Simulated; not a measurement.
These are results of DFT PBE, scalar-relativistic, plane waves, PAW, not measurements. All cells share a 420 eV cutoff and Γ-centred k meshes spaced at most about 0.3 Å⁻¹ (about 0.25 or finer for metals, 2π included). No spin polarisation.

Each guess is relaxed in cell and atoms at zero pressure, on a coarse mesh first where it starts far from rest and then on a converged one. The steps can't lower the symmetry of the start, but it can rise. Energies are static (0 K, no zero-point motion).

Two unrelaxed guesses for TeF:

Guess 1.

Space group Fm-3m (No. 225). a = 5.576 Å, b = 5.576 Å, c = 5.576 Å, α = 90.00°, β = 90.00°, γ = 90.00°
```csv
atom,site,symmetry,x,y,z
Te,4b,m-3m,0.5000,0.0000,0.0000
F,4a,m-3m,0.0000,0.0000,0.0000
```

Guess 2.

Space group Fd-3m:1 (No. 227). a = 7.351 Å, b = 7.351 Å, c = 7.351 Å, α = 90.00°, β = 90.00°, γ = 90.00°
```csv
atom,site,symmetry,x,y,z
Te,8a,-43m,0.2500,0.2500,0.2500
F,8b,-43m,0.2500,0.7500,0.2500
```

Problem. Which guess leads to the lower structure, and by how much?

Solution. Guess 2 ends lower, by 0.75 eV/atom. Guess 1: Fm-3m at 21.7 Å³/atom → Fm-3m (rock salt type) at 20.7 Å³/atom; Guess 2: Fd-3m at 24.8 Å³/atom → Fd-3m at 18.7 Å³/atom. Counting F atoms around Te (those within 1.25 times the shortest such distance or 1.15 times the sum of covalent radii; a plus sign parts nearer from farther groups; the shortest distance is added where it is long for a bond), the end of guess 1 has Te 6 from 2.7 Å and the end of guess 2 has Te 4+6 from 2.9 Å. The end of guess 2 holds Te–Te bonds in all directions (shortest 2.89 Å); in the end of guess 1 the shortest Te–Te distance is 3.88 Å. End of guess 1. Conventional cell: a = 5.489 Å. Te has 6 F at 2.74 Å (long contacts); F has 6 Te at 2.74 Å (long contacts). End of guess 2. Conventional cell: a = 6.684 Å. Te has 4 F at 2.89 Å, 4 Te at 2.89 Å and 6 F at 3.34 Å; around F lie 4 F at 2.89 Å, 4 Te at 2.89 Å and 6 Te at 3.34 Å (long contacts).

Ends held by symmetry can be saddle points. Neither end is the lowest form computed: that has space group P4/mmm (No. 123) and lies 168 meV/atom below the better end. Spin–orbit coupling, which can matter for Te, is left out. In Fm-3m an odd number of electrons in the primitive cell allows no gap without spin; a larger cell or a magnetic state could open one. Some structure types and database cells were kept out of the candidates from the start, so a known form may be missing.
